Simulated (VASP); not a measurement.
## VASP 6.6.1, PBE single-point calculation, Cu2O (strained antifluorite)

INCAR

```
SIGMA = 0.02
ISMEAR = -1
NSW = 0
LASPH = .TRUE.
GGA = PE
ISIF = 2
NBANDS = 21
EDIFF = 1E-7
LELF = .TRUE.
ENCUT = 520
NELM = 120
IBRION = -1
LCHARG = .TRUE.
LREAL = .FALSE.
LWAVE = .FALSE.
PREC = Accurate
```

KPOINTS

```
KPOINTS created by Atomic Simulation Environment
0
Gamma
8 8 8
0 0 0
```

KPOINTS_OPT

```
special points
8
Reciprocal
0.0000000000 0.0000000000 0.0000000000 1
0.5000000000 0.0000000000 0.5000000000 1
0.6250000000 0.2500000000 0.6250000000 1
0.3750000000 0.3750000000 0.7500000000 1
0.5000000000 0.5000000000 0.5000000000 1
0.5000000000 0.2500000000 0.7500000000 1
0.0000000000 0.0000000000 0.5000000000 1
0.0097660000 0.2376300000 0.2386070000 1
```

POSCAR

```
O  Cu
 1.0000000000000000
    -0.1648834455000000    2.4580595130999998    2.4580595130999998
     2.4580595130999998   -0.1648834455000000    2.4580595130999998
     2.4580595130999998    2.4580595130999998   -0.1648834455000000
 O   Cu
   1   2
Cartesian
  0.0000000000000000 -0.0000000000000000  0.0000000000000000
  1.2073082634889689  1.2073082634889689  1.2073082634889687
  3.5439273172110295  3.5439273172110295  3.5439273172110304
```

VASP ran with the recommended PBE PAW datasets (28 valence electrons in the cell).

Command

```
mpirun -np 1 vasp_std
```

From OUTCAR

```
k-points           NKPTS =     65   k-points in BZ     NKDIM =     65   number of bands    NBANDS=     21

   NELECT =      28.0000    total number of electrons

   dimension x,y,z NGX =    28 NGY =   28 NGZ =   28
   dimension x,y,z NGXF=    56 NGYF=   56 NGZF=   56

  energy-cutoff  :      520.00
  volume of cell :       32.69
      direct lattice vectors                 reciprocal lattice vectors
    -0.164883446  2.458059513  2.458059513    -0.184010239  0.197240903  0.197240903
     2.458059513 -0.164883446  2.458059513     0.197240903 -0.184010239  0.197240903
     2.458059513  2.458059513 -0.164883446     0.197240903  0.197240903 -0.184010239

 k-points in reciprocal lattice and weights: KPOINTS created by Atomic Simulation Env
   0.00000000  0.00000000  0.00000000       0.002
   0.12500000  0.00000000 -0.00000000       0.012
   0.25000000  0.00000000 -0.00000000       0.012
   0.37500000  0.00000000  0.00000000       0.012
   0.50000000  0.00000000 -0.00000000       0.006
   0.12500000  0.12500000  0.00000000       0.012
   0.25000000  0.12500000  0.00000000       0.023
   0.37500000  0.12500000 -0.00000000       0.023
   ...

 E-fermi :   6.1988

 k-point     1 :       0.0000    0.0000    0.0000
  band No.  band energies     occupation
      1     -13.0080      2.00000
      2       0.6892      2.00000
      3       0.6892      2.00000
      4       0.6968      2.00000
      5       2.8183      2.00000
      6       3.1927      2.00000
      7       3.1927      2.00000
      8       5.1455      2.00000
      9       5.2649      2.00000
     10       5.2649      2.00000
     11       5.7362      2.00000
     12       5.7362      2.00000
     13       6.0861      1.99291
     14       6.0861      1.99291
     15       6.2124      0.67315
     16      13.4796      0.00000
     17      13.4796      0.00000
     18      15.7476      0.00000
     19      20.4800      0.00000
     20      20.5859      0.00000
     21      20.5859      0.00000

 k-point     2 :       0.1250    0.0000   -0.0000
  band No.  band energies     occupation
      1     -12.9564      2.00000
      2       0.2683      2.00000
      3       0.7291      2.00000
      4       0.7427      2.00000
      5       3.2475      2.00000
      6       3.2764      2.00000
      7       3.4719      2.00000
      8       5.0146      2.00000
      9       5.1418      2.00000
     10       5.1620      2.00000
     11       5.5905      2.00000
     12       5.6250      2.00000
     13       6.0483      1.99892
     14       6.0791      1.99499
     15       6.2089      0.75308
     16      12.7692      0.00000
     17      13.8273      0.00000
     18      15.7248      0.00000
     19      19.9716      0.00000
     20      20.2000      0.00000
     21      20.3665      0.00000

 k-point     3 :       0.2500    0.0000   -0.0000
  band No.  band energies     occupation
      1     -12.8300      2.00000
      2      -0.3277      2.00000
      3       0.8134      2.00000
      4       0.8771      2.00000
      5       3.4176      2.00000
      6       3.5232      2.00000
      7       4.4594      2.00000
      8       4.7568      2.00000
      9       4.9095      2.00000
     10       4.9497      2.00000
     11       5.1900      2.00000
     12       5.2832      2.00000
     13       5.9957      1.99992
     14       6.1086      1.97825
     15       6.2520      0.13095
     16      11.3720      0.00000
     17      14.6266      0.00000
     18      15.9054      0.00000
     19      19.1625      0.00000
     20      19.3991      0.00000
     21      20.1554      0.00000

 k-point     4 :       0.3750    0.0000    0.0000
  band No.  band energies     occupation
      1     -12.7000      2.00000
      2      -0.7045      2.00000
      3       0.9042      2.00000
      4       1.0205      2.00000
      5       3.7040      2.00000
      6       3.8906      2.00000
      7       4.3883      2.00000
      8       4.5748      2.00000
      9       4.6072      2.00000
     10       4.7484      2.00000
     11       4.8635      2.00000
     12       4.9736      2.00000
     13       6.1433      1.88277
     14       6.2646      0.07202
     15       6.6303      0.00000
     16      10.2281      0.00000
     17      15.3014      0.00000
     18      15.9281      0.00000
     19      18.8822      0.00000
     20      18.9567      0.00000
     21      20.6701      0.00000

 k-point     5 :       0.5000    0.0000   -0.0000
  band No.  band energies     occupation
      1     -12.6451      2.00000
      2      -0.8263      2.00000
      3       0.9442      2.00000
      4       1.0830      2.00000
      5       3.9727      2.00000
      6       4.2137      2.00000
      7       4.2929      2.00000
      8       4.3221      2.00000
      9       4.4545      2.00000
     10       4.5599      2.00000
     11       4.5819      2.00000
     12       4.8457      2.00000
     13       6.1566      1.78361
     14       6.2770      0.03934
     15       7.1813      0.00000
     16       9.7163      0.00000
     17      15.5032      0.00000
     18      15.8784      0.00000
     19      18.7327      0.00000
     20      19.0977      0.00000
     21      21.1303      0.00000

 k-point     6 :       0.1250    0.1250    0.0000
  band No.  band energies     occupation
      1     -12.9345      2.00000
      2       0.1483      2.00000
      3       0.7488      2.00000
      4       0.7669      2.00000
      5       3.2361      2.00000
      6       3.3076      2.00000
      7       3.6615      2.00000
      8       4.9540      2.00000
      9       5.0832      2.00000
     10       5.2446      2.00000
     11       5.3803      2.00000
     12       5.7355      2.00000
     13       6.0197      1.99974
     14       6.0418      1.99922
     15       6.2125      0.67043
     16      13.3526      0.00000
     17      13.4735      0.00000
     18      15.2495      0.00000
     19      18.0984      0.00000
     20      21.4701      0.00000
     21      21.4788      0.00000

 k-point     7 :       0.2500    0.1250    0.0000
  band No.  band energies     occupation
      1     -12.8300      2.00000
      2      -0.2960      2.00000
      3       0.8228      2.00000
      4       0.8605      2.00000
      5       3.3428      2.00000
      6       3.4599      2.00000
      7       4.4339      2.00000
      8       4.8205      2.00000
      9       4.8385      2.00000
     10       4.9919      2.00000
     11       5.1544      2.00000
     12       5.5910      2.00000
     13       5.8816      2.00000
     14       6.1059      1.98102
     15       6.2154      0.60815
     16      12.0800      0.00000
     17      14.2938      0.00000
     18      15.3846      0.00000
     19      16.8832      0.00000
     20      21.0134      0.00000
     21      21.7935      0.00000

 k-point     8 :       0.3750    0.1250   -0.0000
  band No.  band energies     occupation
      1     -12.7016      2.00000
      2      -0.6163      2.00000
      3       0.8671      2.00000
      4       0.9670      2.00000
      5       3.5731      2.00000
      6       3.6893      2.00000
      7       4.4768      2.00000
      8       4.5237      2.00000
      9       4.5513      2.00000
     10       4.8808      2.00000
     11       5.0475      2.00000
     12       5.2260      2.00000
     13       5.8586      2.00000
     14       6.2005      0.95841
     15       6.7950      0.00000
     16      10.7411      0.00000
     17      14.9323      0.00000
     18      15.3605      0.00000
     19      17.0512      0.00000
     20      20.3574      0.00000
     21      21.7017      0.00000

 k-point     9 :       0.5000    0.1250    0.0000
  band No.  band energies     occupation
      1     -12.6254      2.00000
      2      -0.7086      2.00000
      3       0.8374      2.00000
      4       1.0229      2.00000
      5       3.7939      2.00000
      6       3.9482      2.00000
      7       4.1708      2.00000
      8       4.3962      2.00000
      9       4.4994      2.00000
     10       4.7003      2.00000
     11       4.8518      2.00000
     12       4.8585      2.00000
     13       5.9285      2.00000
     14       6.1621      1.72510
     15       7.7671      0.00000
     16       9.8633      0.00000
     17      14.5723      0.00000
     18      15.6103      0.00000
     19      18.0148      0.00000
     20      20.2035      0.00000
     21      21.4197      0.00000

 ...

  Total        1.5646900      1.5646900      1.5646900     -0.1496295     -0.1496295     -0.1496295
  in kB       76.6928061     76.6928061     76.6928061     -7.3340446     -7.3340446     -7.3340446
  external PRESSURE =      76.6928061 kB  Pullay stress =       0.0000000 kB

 POSITION                                       TOTAL-FORCE (eV/Angst)
 -----------------------------------------------------------------------------------
      0.00000      0.00000      0.00000         0.000000     -0.000000     -0.000000
      1.20731      1.20731      1.20731         0.022249      0.022249      0.022249
      3.54393      3.54393      3.54393        -0.022249     -0.022249     -0.022249
 -----------------------------------------------------------------------------------
    total drift:                                0.000000      0.000000      0.000000

  FREE ENERGIE OF THE ION-ELECTRON SYSTEM (eV)
  ---------------------------------------------------
  free  energy   TOTEN  =       -12.0743225270 eV

  energy  without entropy=      -12.0704432933  energy(sigma->0) =      -12.07238291
```

The gap between bands v and c is -0.15 eV (bands overlap: a metal) and the least direct gap is 0.03 eV. The pressure is 7.7 GPa and the largest force is 0.04 eV/Å.

Band v is the last that the valence electrons fill when counted band by band, and c is the next.

The run took about 44 s on one core of a shared host (Intel Xeon Platinum 8488C) and held 0.2 GiB at most.
